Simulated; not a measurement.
The calculation used DFT PBE, scalar-relativistic, plane waves, PAW. Settings: cutoff 420 eV, Γ-centred meshes spaced at most about 0.3 Å⁻¹, and about 0.25 Å⁻¹ or finer for metals (2π included), Gaussian smearing. No spin polarisation.

All energies are static (0 K, no zero-point motion).

Question: Which of these relaxed structures of Ga5As2N3 is the lowest in energy?
A.

Space group I4/mmm (No. 139). a = 3.386 Å, b = 3.386 Å, c = 25.844 Å, α = 90.00°, β = 90.00°, γ = 90.00°
```
atom  site  symmetry       x       y       z
  Ga    4e       4mm  0.5000  0.5000  0.3475
  Ga    4e       4mm  0.0000  0.0000  0.4238
  Ga    2a     4/mmm  0.0000  0.0000  0.0000
  As    4e       4mm  0.5000  0.5000  0.1850
   N    4e       4mm  0.5000  0.5000  0.4242
   N    2b     4/mmm  0.5000  0.5000  0.0000
```

B.

Space group I-4m2 (No. 119). a = 3.578 Å, b = 3.578 Å, c = 24.686 Å, α = 90.00°, β = 90.00°, γ = 90.00°
| atom | site | symmetry | x | y | z |
| --- | --- | --- | --- | --- | --- |
| Ga | 4e | 2mm. | 0.5000 | 0.5000 | 0.1278 |
| Ga | 4e | 2mm. | 0.0000 | 0.0000 | 0.2100 |
| Ga | 2a | -4m2 | 0.0000 | 0.0000 | 0.0000 |
| As | 4f | 2mm. | 0.0000 | 0.5000 | 0.4365 |
| N | 4f | 2mm. | 0.5000 | 0.0000 | 0.1699 |
| N | 2c | -4m2 | 0.0000 | 0.5000 | 0.2500 |

C.

Space group I-4m2 (No. 119). a = 3.562 Å, b = 3.562 Å, c = 25.029 Å, α = 90.00°, β = 90.00°, γ = 90.00°
```json
{"atom": "Ga", "site": "4e", "symmetry": "2mm.", "x": "0.5000", "y": "0.5000", "z": "0.4186"}
{"atom": "Ga", "site": "2b", "symmetry": "-4m2", "x": "0.5000", "y": "0.5000", "z": "0.0000"}
{"atom": "Ga", "site": "4e", "symmetry": "2mm.", "x": "0.5000", "y": "0.5000", "z": "0.2082"}
{"atom": "As", "site": "4f", "symmetry": "2mm.", "x": "0.5000", "y": "0.0000", "z": "0.1448"}
{"atom": "N", "site": "4f", "symmetry": "2mm.", "x": "0.0000", "y": "0.5000", "z": "0.0396"}
{"atom": "N", "site": "2c", "symmetry": "-4m2", "x": "0.0000", "y": "0.5000", "z": "0.2500"}
```

Answer: B. The next of these, C, lies 35 meV/atom higher. Counting As or N atoms around Ga (for each partner element, those within 1.25 times its shortest distance or 1.15 times the sum of covalent radii, where it is the nearest in units of that sum or under 1.3; a plus sign parts groups by distance over the sum of covalent radii; a slash parts the counts of unlike sites): B has Ga 4; C has Ga 4; A has Ga 5/1+5/2+4. All come from invented guesses. Shaken at random and relaxed again, B came back.

Weakly bound directions are ill-defined at this level, which has no dispersion term (I4/mmm), and this can change margins and order among such cells. Cells without such a test can be saddle points. Some candidate types were left out of the draw beforehand, so a known form may be missing.
